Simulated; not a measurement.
# Charge transition levels of C started at a second open point in 4H-SiC

Supercell of 193 atoms (a = 12.312 Å, b = 15.994 Å, c = 10.076 Å, α = 90.00°, β = 90.00°, γ = 90.00°), the single k point (¼, ¼, ¼) without its symmetry partners, the program with PAW and plane waves, without spin–orbit coupling. Each charge state was relaxed with PBEsol; where several starts ran, each row takes the lowest. The valence top and gap of the host come from its small cell on a dense mesh, with the band extrema sought between the mesh points, lined up by the mean potential. Energies hold the monopole and alignment terms (assumed dielectric constant 9.7) and put the Fermi level at the host's valence top.

PBEsol (host gap 2.12 eV):

```csv
charge,energy less that of q = +2 (eV),moment (μB),nearest atoms to the placed atom or the middle of the vacant sites (Å)
+2,0.000,0.0,"C 1.63, C 1.63, C 1.63, Si 1.98"
−2,4.147,0 (no spin),"C 1.47, Si 1.79, Si 1.81, Si 1.86"
```

Q: Where do the PBEsol transition levels lie? A level (q/q′) is [E(q′) − E(q)]/(q − q′).

A: Among the charges computed, from the valence top: (+2/−2) at 1.04 eV, across charges that are missing here (it is a level only if those are never the lowest).

Each state relaxed from few starts and may have missed a lower structure; the structure can change with the charge, also beyond the atoms listed.

Run times: 5 of the runs behind this (inputs of 2 to 193 atoms) took 2 to 43 s of wall time each (median 2.3 s), on 7 to 8 threads of Arm Neoverse V2 (where recorded), plus one NVIDIA GB200 or GB300 GPU for 4 of the runs. Some machines were shared with other jobs. The program was a development build.
